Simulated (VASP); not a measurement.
# Settings for PbTe: self-consistent run

PbTe, I4mm (no. 107), 2 atoms in the cell. HSE06; PAW potentials Pb_d, Te (PBE set). VASP 6.6.1. The cell is changed on purpose: last atom moved by 0.08 Å along z, cell strained by +1.5% along z.

Wanted: energy within 10 meV/atom; forces within 0.05 eV/Å.

What the run is for: forces.

POSCAR:
```
TePb
1.0
    0.0000000000      3.2310000000      3.2794650000
    3.2310000000      0.0000000000      3.2794650000
    3.2310000000      3.2310000000      0.0000000000
Pb Te
1 1
Direct
    0.0000000000      0.0000000000      0.0000000000
    0.5123800700      0.5123800700      0.4876199300
```

The series start from Plane-wave cutoff (eV): 310; k-point mesh: 4 × 4 × 4; FFT grid for exact exchange (PRECFOCK): Normal; Reduction of the exchange mesh (NKRED): 1; Electronic threshold (eV): 1e-6; Electronic algorithm: ALGO=Normal. Each series keeps the choices made before it, and each single choice may use up half of a tolerance. Times cover all steps of a run.

## Plane-wave cutoff (eV)

| Plane-wave cutoff (eV) | Energy less reference (meV/atom) | Forces, largest deviation (eV/Å) |
|---|---|---|
| 240 | 1 | 0.000 |
| 280 | -1 | 0.001 |
| 310 | -1 | 0.000 |
| 360 | 0 | 0.000 |
| 430 | 0 | 0.000 |
| 540 (reference) | 0 | 0.000 |

Chosen: 240, the loosest value from which every tighter one stays within half of the tolerance.

## k-point mesh

| k-point mesh | Energy less reference (meV/atom) | Forces, largest deviation (eV/Å) |
|---|---|---|
| 2 × 2 × 2 | 709 | 0.724 |
| 4 × 4 × 4 | 3 | 0.044 |
| 6 × 6 × 6 (reference) | 0 | 0.000 |

Chosen: 6 × 6 × 6; the next looser run is off by more than half of the tolerance, so convergence isn't shown beyond this value.

## FFT grid for exact exchange (PRECFOCK)

| FFT grid for exact exchange (PRECFOCK) | Energy less reference (meV/atom) | Forces, largest deviation (eV/Å) |
|---|---|---|
| Fast | 1 | 0.000 |
| Normal | 0 | 0.000 |
| Accurate (reference) | 0 | 0.000 |

Chosen: Fast.

## Reduction of the exchange mesh (NKRED)

| Reduction of the exchange mesh (NKRED) | Energy less reference (meV/atom) | Forces, largest deviation (eV/Å) |
|---|---|---|
| 2 | -5 | 0.001 |
| 1 (reference) | 0 | 0.000 |

Chosen: 2.

## Electronic threshold (eV)

| Electronic threshold (eV) | Energy less reference (meV/atom) | Forces, largest deviation (eV/Å) |
|---|---|---|
| 0.001 | 0 | 0.003 |
| 0.0001 | 0 | 0.001 |
| 1e-5 | 0 | 0.000 |
| 1e-6 | 0 | 0.000 |
| 1e-7 | 0 | 0.000 |
| 1e-8 (reference) | 0 | 0.000 |

Chosen: 0.001.

A joint check of all choices isn't shown.

## The input

INCAR.step1:
```
ISMEAR = 0
SIGMA = 0.03
LWAVE = True
LCHARG = False
ISIF = 2
PREC = Accurate
LASPH = True
LREAL = False
ALGO = Normal
EDIFF = 1E-5
NELM = 120
GGA_COMPAT = False
ENCUT = 240
EFERMI = MIDGAP
GGA = PE
```

INCAR.step2, as INCAR.step1 but for:
```
- LWAVE = True
- EDIFF = 1E-5
+ LHFCALC = True
+ HFSCREEN = 0.2
+ LWAVE = False
+ EDIFF = 0.001
+ PRECFOCK = Fast
+ ISTART = 1
+ NKRED = 2
```

KPOINTS:
```
Automatic mesh
0
Gamma
  6 6 6
  0 0 0
```

Commands (each step's output is kept before the next begins):
```
cat potpaw_PBE.64/Pb_d/POTCAR potpaw_PBE.64/Te/POTCAR > POTCAR
cp INCAR.step1 INCAR
mpirun -np 1 vasp_std > vasp.out
cp INCAR.step2 INCAR
mpirun -np 1 vasp_std > vasp.out
```

The chosen input took VASP 6.6.1 75 s on 1 core (Intel Xeon 6975P-C (Granite Rapids)), a shared host.
